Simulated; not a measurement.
Level of theory: DFT PBE, scalar-relativistic, plane waves, PAW. All cells share a 420 eV cutoff and Γ-centred k meshes spaced at most about 0.3 Å⁻¹ (about 0.25 or finer for metals, 2π included). No spin polarisation.

All energies are static (0 K, no zero-point motion).

Two relaxed structures of Si5PdW2:

A.

```
Si Pd W
1.0
     3.35411   -5.42533    0.00000
     3.35411    5.42533    0.00000
     0.00000    0.00000    3.15628
Si Pd W
5 1 2
Direct
  0.91530 0.64961 0.00000
  0.35039 0.08470 0.00000
  0.64961 0.91530 0.00000
  0.08470 0.35039 0.00000
  0.50000 0.50000 0.00000
  0.00000 0.00000 0.50000
  0.73162 0.26838 0.50000
  0.26838 0.73162 0.50000
```

B.

```
Si Pd W
1.0
     3.24583    0.00000    0.00000
     0.00000    3.24583    0.00000
     0.00000    0.00000   10.69190
Si Pd W
5 1 2
Direct
  0.50000 0.50000 0.87758
  0.00000 0.00000 0.74951
  0.50000 0.50000 0.12242
  0.00000 0.00000 0.25049
  0.00000 0.00000 0.50000
  0.00000 0.00000 0.00000
  0.50000 0.50000 0.64180
  0.50000 0.50000 0.35820
```

Problem. Which would you expect to be lower, and how large is the difference?

Solution. B is lower, by 168 meV/atom. A has space group Cmmm (No. 65), 14.4 Å³/atom and no gap on its mesh; B has space group P4/mmm (No. 123), 14.1 Å³/atom and no gap. Counting Si atoms around Pd and W (those within 1.25 times the shortest such distance or 1.15 times the sum of covalent radii; a plus sign parts nearer from farther groups), A has Pd 8, W 8+2 and B has Pd 10, W 9. A holds Si–Si units of three or more atoms (shortest 2.38 Å); in B the shortest Si–Si distance is 2.62 Å, near bonding range too. In A, around Si on a site of symmetry m lie 1 Si at 2.38 Å, 1 Si at 2.58 Å, 2 Pd at 2.59 Å and 4 W at 2.60–2.69 Å; Pd has 8 Si at 2.59 Å, 2 W at 2.91 Å and 2 Pd at 3.16 Å; W is surrounded by 8 Si at 2.60–2.69 Å, 1 Pd at 2.91 Å, 2 Si at 2.97 Å, 2 W at 3.16 Å and 2 W at 3.38 Å; 1 more site not described. In B, Si on a site of symmetry 4mm is surrounded by 1 W at 2.52 Å, 5 Si at 2.62–2.67 Å, 4 Pd at 2.64 Å and 4 Si at 3.25 Å; Pd has 10 Si at 2.64–2.68 Å and 4 Pd at 3.25 Å; W has 5 Si at 2.52–2.57 Å, 4 Si at 2.75 Å, 1 W at 3.03 Å and 4 W at 3.25 Å; 2 more sites not described. Both come from invented guesses.

Spin–orbit coupling, which can matter for W, is left out. Cells relaxed within their symmetry can be saddle points.

B's preference by 168 meV/atom shows that short Si–Si bonds don't decide the ordering here: A has them at 2.38 Å, close to the bond in elemental silicon, whereas those in B start at 2.62 Å and are weak at best. B is instead a body-centred-type stacking of square layers, closely related to the MoSi2 structure that WSi2 itself adopts. Pd keeps the ten Si neighbours of the metal site in that structure, while a single Si layer between the two W layers accommodates the lower silicon content.

The likely gain is better metal d–silicon p hybridisation, together with slightly denser packing. Coordination number alone is a weaker argument, because A's W atoms also reach ten Si neighbours if the two distant ones at 2.97 Å are counted. The energy difference ranks these two arrangements only; it doesn't show that B resists separation into WSi2 and Pd-containing silicides, or that its Pd/W order is the best on this framework.
